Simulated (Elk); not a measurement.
## Band table of a virtual crystal with nuclear charges 46.50

```
cell (Å)
  -1.6070 1.6070 1.6070
  1.6070 -1.6070 1.6070
  1.6070 1.6070 -1.6070
atom  nuclear charge  fractional position
  1  46.50  0.0000 0.0000 0.0000
```

This is a prototype cell at a chosen volume, and whether it is the ground state is a separate question.

Computed with Elk 11.2.3 (with local patches); functional LDA, scalar-relativistic. Settings: a Γ-centred 17×17×17 k mesh, Fermi–Dirac smearing of 0.054 eV, R·Kmax = 7.5, lmax = 8, sphere radii Z=46.50 2.50 bohr, no spin polarisation. Methods: all-electron APW+lo with Dirac cores.

Fractional nuclear charges stand for the mean of neighbouring elements (virtual-crystal approximation).

Elk's basis wasn't converged run by run.

Path points, in fractions of the reciprocal vectors: Γ (0.000, 0.000, 0.000), H (0.500, -0.500, 0.500), N (0.000, 0.000, 0.500), P (0.250, 0.250, 0.250). The distance column jumps between branches of the path. Levels in eV from the Fermi level; bands 5 to 10, counted from the lowest band of the run. The gap is zero.

```
# k(1/Å) point b5 b6 b7 b8 b9 b10
0.000 Γ -6.62 -2.93 -2.93 -2.93 -1.36 -1.36
0.195 - -6.45 -2.91 -2.91 -2.88 -1.44 -1.32
0.391 - -5.95 -2.89 -2.89 -2.72 -1.71 -1.22
0.586 - -5.20 -2.82 -2.82 -2.47 -2.11 -1.05
0.782 - -4.38 -2.66 -2.66 -2.60 -2.14 -0.70
0.977 - -3.82 -3.12 -2.40 -2.40 -1.76 0.07
1.173 - -3.74 -3.62 -2.02 -2.02 -1.37 1.46
1.368 - -4.05 -3.98 -1.54 -1.54 -0.99 3.31
1.564 - -4.39 -4.32 -1.03 -1.03 -0.69 5.40
1.759 - -4.60 -4.57 -0.60 -0.60 -0.50 7.42
1.955 H -4.67 -4.67 -0.43 -0.43 -0.43 8.45
2.152 - -4.59 -4.57 -0.68 -0.61 -0.42 8.05
2.350 - -4.39 -4.30 -1.32 -1.08 -0.38 7.06
2.547 - -4.17 -3.84 -2.09 -1.61 -0.32 5.77
2.745 - -4.15 -3.21 -2.80 -1.88 -0.25 4.38
2.942 - -4.40 -3.38 -2.45 -1.77 -0.19 3.02
3.140 - -4.68 -3.74 -1.64 -1.53 -0.15 1.84
3.337 N -4.79 -3.87 -1.41 -1.18 -0.14 1.27
3.535 - -4.75 -3.82 -1.45 -1.20 -0.32 0.41
3.732 - -4.68 -3.70 -1.55 -1.24 -1.07 -0.79
3.930 - -4.76 -3.51 -2.31 -1.58 -1.39 -1.27
4.127 - -5.27 -3.31 -2.82 -1.99 -1.61 -1.31
4.325 - -5.95 -3.11 -2.91 -2.48 -1.53 -1.33
4.522 - -6.44 -2.98 -2.92 -2.82 -1.41 -1.36
4.720 Γ -6.62 -2.93 -2.93 -2.93 -1.36 -1.36
4.919 - -6.44 -2.96 -2.96 -2.79 -1.38 -1.38
5.118 - -5.93 -3.07 -3.07 -2.38 -1.43 -1.43
5.317 - -5.19 -3.24 -3.24 -1.68 -1.44 -1.44
5.516 - -4.35 -3.45 -3.45 -1.41 -1.41 -0.64
5.716 - -3.61 -3.61 -3.60 -1.33 -1.33 0.78
5.915 - -3.67 -3.67 -3.12 -1.25 -1.25 2.54
6.114 - -3.62 -3.62 -2.99 -1.18 -1.18 4.60
6.313 - -3.48 -3.48 -3.20 -1.14 -1.14 6.85
6.413 P -3.38 -3.38 -3.38 -1.14 -1.14 7.46
6.512 - -3.58 -3.28 -3.28 -1.14 -1.14 7.35
6.711 - -3.93 -3.11 -3.11 -1.18 -1.18 7.12
6.911 - -4.05 -3.06 -3.06 -1.21 -1.21 6.74
7.110 - -3.85 -3.21 -3.21 -1.16 -1.16 6.72
7.309 - -3.55 -3.55 -3.30 -1.01 -1.01 7.00
7.508 - -3.97 -3.97 -2.49 -0.82 -0.82 7.45
7.707 - -4.34 -4.34 -1.56 -0.63 -0.63 7.93
7.907 - -4.58 -4.58 -0.75 -0.48 -0.48 8.30
8.106 H -4.67 -4.67 -0.43 -0.43 -0.43 8.45
9.799 P -3.38 -3.38 -3.38 -1.14 -1.14 7.46
9.896 - -3.53 -3.42 -3.20 -1.14 -1.14 7.25
10.092 - -3.74 -3.71 -2.71 -1.21 -1.15 5.76
10.287 - -4.14 -3.84 -2.04 -1.29 -1.16 4.16
10.483 - -4.53 -3.86 -1.36 -1.22 -1.17 2.70
10.678 - -4.76 -3.87 -1.41 -1.18 -0.36 1.51
10.776 N -4.79 -3.87 -1.41 -1.18 -0.14 1.27
```

The Elk run behind this took 27 s on one thread of Arm Neoverse N1. Launch command: `OMP_NUM_THREADS=1 elk`. The host was shared with other jobs, which can slow a run.
